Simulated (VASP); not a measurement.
# Zn: stacking-fault energies

Zn, P6_3/mmc (no. 194), 6 atoms in the cell. PBE, tilted supercell; PAW potentials Zn (PBE set).

Layers: 6; Slip plane: (0001); Slip vector: 1/3<10-10>.

## Input

INCAR.step1:
```
PREC     = Accurate       # precision mode
ENCUT    = 420            # plane-wave cutoff, eV
EDIFF    = 1E-7           # SCF threshold, eV
ISMEAR   = 1              # smearing method
SIGMA    = 0.15           # smearing width, eV
ALGO     = Normal         # electronic algorithm
LREAL    = False          # projectors in reciprocal space
LASPH    = True           # aspherical terms in the spheres
NELM     = 100            # most SCF steps
LWAVE    = False          # write WAVECAR
LCHARG   = False          # write CHGCAR
IBRION   = 2              # ionic algorithm
NSW      = 30             # ionic steps
ISIF     = 3              # what is computed and relaxed
EDIFFG   = -0.005         # ionic threshold
KPAR     = 4             
```

INCAR.step2:
```
PREC     = Accurate       # precision mode
ENCUT    = 350            # plane-wave cutoff, eV
EDIFF    = 1E-6           # SCF threshold, eV
ISMEAR   = 1              # smearing method
SIGMA    = 0.4            # smearing width, eV
ALGO     = Normal         # electronic algorithm
LREAL    = False          # projectors in reciprocal space
LASPH    = True           # aspherical terms in the spheres
NELM     = 100            # most SCF steps
LWAVE    = False          # write WAVECAR
LCHARG   = False          # write CHGCAR
KPAR     = 4            
NCORE    = 1             
```

INCAR.step3, as INCAR.step2 but for:
```
+ IBRION = 2
+ NSW = 20
+ EDIFFG = -0.02
```

KPOINTS.step1:
```
k-points
0
Gamma
  14 14 7
```

KPOINTS.step2:
```
Automatic mesh
0
Gamma
  17 17 3
  0 0 0
```

POSCAR.step1:
```
Zn
1.0
    2.6700000000      0.0000000000      0.0000000000
   -1.3350000000      2.3122878300      0.0000000000
    0.0000000000      0.0000000000      4.9660000000
Zn
2
Direct
    0.6666666700      0.3333333300      0.7500000000
    0.3333333300      0.6666666700      0.2500000000
```

POSCAR.step2:
```
Zn
1.0
    2.6759820309      0.0000000000      0.0000000000
   -1.3379910154      2.3174684207      0.0000000000
    0.0000000000      0.0000000000     14.5339664596
Zn
6
Direct
    0.6666666700      0.3333333300      0.0833350000
    0.3333333300      0.6666666700      0.2500016670
    0.6666666700      0.3333333300      0.4166683330
    0.3333333300      0.6666666700      0.5833350000
    0.6666666700      0.3333333300      0.7500016670
    0.3333333300      0.6666666700      0.9166683330
```

POSCAR.step3:
```
Zn
1.0
    2.6759820309      0.0000000000      0.0000000000
   -1.3379910154      2.3174684207      0.0000000000
   -0.3344977539     -0.1931223684     14.5339664596
Zn
6
Selective dynamics
Direct
    0.6805558370      0.3402779130      0.0833350000  F F T
    0.3750002740      0.6875001420      0.2500016670  F F T
    0.7361113920      0.3680556910      0.4166683330  F F T
    0.4305558300      0.7152779200      0.5833350000  F F T
    0.7916669480      0.3958334690      0.7500016670  F F T
    0.4861113860      0.7430556980      0.9166683330  F F T
```

POSCAR.step4:
```
Zn
1.0
    2.6759820309      0.0000000000      0.0000000000
   -1.3379910154      2.3174684207      0.0000000000
   -0.6689955077     -0.3862447368     14.5339664596
Zn
6
Selective dynamics
Direct
    0.6944450030      0.3472224970      0.0833350000  F F T
    0.4166672190      0.7083336140      0.2500016670  F F T
    0.8055561140      0.4027780520      0.4166683330  F F T
    0.5277783300      0.7638891700      0.5833350000  F F T
    0.9166672260      0.4583336080      0.7500016670  F F T
    0.6388894410      0.8194447260      0.9166683330  F F T
```

POSCAR.step5:
```
Zn
1.0
    2.6759820309      0.0000000000      0.0000000000
   -1.3379910154      2.3174684207      0.0000000000
   -1.0034932616     -0.5793671052     14.5339664596
Zn
6
Selective dynamics
Direct
    0.7083341700      0.3541670800      0.0833350000  F F T
    0.4583341630      0.7291670870      0.2500016670  F F T
    0.8750008370      0.4375004130      0.4166683330  F F T
    0.6250008300      0.8125004200      0.5833350000  F F T
    0.0416675030      0.5208337470      0.7500016670  F F T
    0.7916674970      0.8958337530      0.9166683330  F F T
```

POSCAR.step6:
```
Zn
1.0
    2.6759820309      0.0000000000      0.0000000000
   -1.3379910154      2.3174684207      0.0000000000
   -1.3379910154     -0.7724894736     14.5339664596
Zn
6
Selective dynamics
Direct
    0.7222233370      0.3611116630      0.0833350000  F F T
    0.5000011080      0.7500005590      0.2500016670  F F T
    0.9444455590      0.4722227740      0.4166683330  F F T
    0.7222233300      0.8611116700      0.5833350000  F F T
    0.1666677810      0.5833338860      0.7500016670  F F T
    0.9444455520      0.9722227810      0.9166683330  F F T
```

Commands (each step's output is kept before the next begins):
```
cat potpaw_PBE.64/Zn/POTCAR > POTCAR
cp INCAR.step1 INCAR
cp KPOINTS.step1 KPOINTS
cp POSCAR.step1 POSCAR
mpirun -np 4 vasp_std > vasp.out
rm WAVECAR CHG
cp INCAR.step2 INCAR
cp KPOINTS.step2 KPOINTS
cp POSCAR.step2 POSCAR
mpirun -np 4 vasp_std > vasp.out
rm WAVECAR CHG
cp INCAR.step3 INCAR
cp POSCAR.step3 POSCAR
mpirun -np 4 vasp_std > vasp.out
rm WAVECAR CHG
cp POSCAR.step4 POSCAR
mpirun -np 4 vasp_std > vasp.out
rm WAVECAR CHG
cp POSCAR.step5 POSCAR
mpirun -np 4 vasp_std > vasp.out
rm WAVECAR CHG
cp POSCAR.step6 POSCAR
mpirun -np 4 vasp_std > vasp.out
```

## Result

- Stable fault (mJ/m²): 84
- Highest of the places run (mJ/m²): 90
- Fault area a cell (Å²): 6.202

Energy along the slip:

| Share of the slip vector | mJ/m² |
|---|---|
| 0.00 | 0 |
| 0.25 | 50 |
| 0.50 | 90 |
| 0.75 | 86 |
| 1.00 | 84 |

Limits: the atoms relax along the third lattice vector alone, which leans a little with the slip; the slip tilts the cell and so moves its k mesh: in metals the stable fault's energy is sure to about 30 mJ/m² alone, so a small one isn't resolved.

VASP 6.6.1 took 2203 s on 4 cores (Intel Xeon Platinum 8259CL @ 2.50GHz (Skylake/Cascade Lake)), a shared host.
